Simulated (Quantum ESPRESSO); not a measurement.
## TaTe under changes of volume

One of the cells (23.659 Å³/atom); the others are scaled copies at fixed shape and fractional positions:

```
CELL_PARAMETERS angstrom
3.61695 0.00000 0.00000
0.00000 3.61695 0.00000
0.00000 0.00000 3.61695
ATOMIC_POSITIONS crystal
Ta 0.00000 0.00000 0.00000
Te 0.50000 0.50000 0.50000
```

The cell was built by a generator and needn't be a form met in nature.

- Program: Quantum ESPRESSO 7.5
- Functional: PBE
- Potentials or basis: SSSP 1.3 efficiency PBE
- Cutoff: 748 eV
- Density cutoff: 5987 eV
- k mesh: 7 × 7 × 7
- Occupations: fermi-dirac, width 0.05 eV
- Spin: no spin polarisation

```tsv
volume (Å³/atom)	energy over the lowest point (meV/atom)	pressure (GPa)
22.239	0.00	-11.6
22.713	37.01	-13.3
23.186	78.82	-14.8
23.659	124.77	-16.1
24.132	?	?
24.605	226.85	-18.2
25.079	281.96	-19.0
```

Problem. What does the run at 24.132 Å³/atom give?

Solution. Energy over the lowest point 174.28 meV/atom; pressure -17.2 GPa.

Worked out: A Birch-Murnaghan fit of order 3 (a polynomial in V^(-2/3)) to the other rows has no minimum within the range. It gives 174.32 meV/atom at 24.132 Å³/atom, against the run's 174.28, and -dE/dV = -17.3 GPa, against -17.2.

Energies are extrapolated to zero smearing.

Timing: 7 timed runs behind this (PBE single point; inputs of 2 atoms) needed 19 to 27 s of wall time each (median 25 s), on one thread of Arm Neoverse V1. Launch command: `OMP_NUM_THREADS=1 pw.x -in pw.in > pw.out`. The hosts were shared with other jobs.
